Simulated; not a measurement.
What DFT gives for ZrCo3B2

```yaml
crystal:
  lattice:
    - [2.47619, 4.28491, -0.00678]
    - [-2.53301, 4.31772, -0.07082]
    - [0.04007, -0.02803, 3.10795]
  atoms:
    - { symbol: Zr, position: [0.98260, 0.98916, 0.00846] }
    - { symbol: Co, position: [0.49984, 0.41948, 0.53948] }
    - { symbol: Co, position: [0.46052, 0.04889, 0.53514] }
    - { symbol: Co, position: [0.98272, 0.50140, 0.53031] }
    - { symbol: B, position: [0.33250, 0.34051, 0.02669] }
    - { symbol: B, position: [0.72206, 0.65043, 0.96725] }
```

The numbers come from plane-wave PAW DFT: LDA, no spin polarisation, 420 eV, 4×4×6 (shifted by 0, 0.5, 0 steps) k points, fermi-dirac occupations (width 0.1 eV). Nothing was relaxed.

Is the cell too large or too small?

The pressure is -6.4 GPa (compression positive), so with the atoms held at these fractions the cell would first shrink; the forces are large, so a full relaxation may end otherwise. The principal stresses -21.3, -1.7, 3.8 GPa differ, so its shape would change too.

What is the formation energy?

-0.12 eV an atom against the elements' usual phases (free molecules for gases, crystals otherwise, with no correction for O₂ or N₂), so it is bound against them; other compounds may still compete. Relaxing would lower it.

Metal or insulator?

It is a metal, with about 4.4 states/eV a cell as the mean within 0.25 eV of the Fermi level, mostly Co d (64 %) and Zr d (21 %).

Where is the largest force?

The largest is on Co2: 8.57 eV/Å, components (-3.09, 7.99, -0.28). It makes 122° with the line to a nearest neighbour, B5 at 1.87 Å.

Origin: a strained cell with displaced atoms, so it need not be a known compound. Caveats: no spin polarisation, so a magnetic state may lie lower; the k mesh is coarse if the cell is a metal; atoms or cell far from equilibrium.

The run behind this (6 atoms in its input) took 9.2 s of wall time on one thread (processor not recorded). The program was a development build.
